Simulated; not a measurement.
## TmInF4 polymorphs, one row open

Method: DFT PBE, scalar-relativistic, plane waves, PAW, and for the lanthanide a 4f-in-core norm-conserving potential. Settings: cutoff 690 eV, Γ-centred meshes spaced at most about 0.3 Å⁻¹ (2π included), Gaussian smearing. No spin polarisation.

All energies are static (0 K, no zero-point motion). Rows are sorted by volume; energies count from the lowest form computed. Coordination counts F atoms around In and Tm (those within 1.25 times the shortest such distance or 1.15 times the sum of covalent radii, 1.27 where that leaves under three; a plus sign parts nearer from farther groups; the shortest distance is added where it exceeds 1.18 times the sum of covalent radii).

```
row    form    source  atoms               coordination  V (Å³/atom)  gap on mesh (eV)  ΔE (meV/atom)
  1  P4/mmm  invented      6      Tm 8, In 8 from 2.8 Å         16.1              1.94             49
  2    R-3m  invented      6  Tm 2+6, In 6+2 from 2.8 Å         16.9              2.92             33
  3  P6/mmm  invented      6                 Tm 8, In 2         20.4              0.75              ?
  4    Cmmm  invented      6    Tm 6, In 4+2 from 2.7 Å         20.9              2.62             74
  5  P4/mmm  invented      6    Tm 6, In 8+8 from 3.3 Å         21.2              3.75             90
  6      C2  invented      6                 Tm 6, In 2         22.4              3.34              0
```

The cell of row 3:

```yaml
crystal:
  lattice:
    - [4.00153, 0.00000, 0.00000]
    - [-2.00077, 3.46543, 0.00000]
    - [0.00000, 0.00000, 8.83767]
  atoms:
    - { symbol: Tm, position: [0.00000, 0.00000, 0.00000] }
    - { symbol: In, position: [0.00000, 0.00000, 0.50000] }
    - { symbol: F, position: [0.33333, 0.66667, 0.00000] }
    - { symbol: F, position: [0.66667, 0.33333, 0.00000] }
    - { symbol: F, position: [0.00000, 0.00000, 0.24174] }
    - { symbol: F, position: [0.00000, 0.00000, 0.75826] }
```

Question: Estimate the missing energy, and say where the row ranks.

Answer: 150 meV/atom, which puts it above row 5, the highest in the table. Counting F atoms around In and Tm, row 3 has Tm 8, In 2 and the lowest form (row 6) has Tm 6, In 2.

An observed structure of this formula, if there is one, may be missing.

No dispersion correction is applied, so the spacing and binding between layers, chains or molecules are poorly described (Cmmm, P4/mmm at 21.2 Å³/atom), and this can change margins and order among such cells. Kohn–Sham gaps at this level usually fall short of measured ones. Cells relaxed within their symmetry can be saddle points. Some candidate types were left out of the draw beforehand, so a known form may be missing.

The lanthanide is trivalent by construction, without f bands, f moments or other valences.
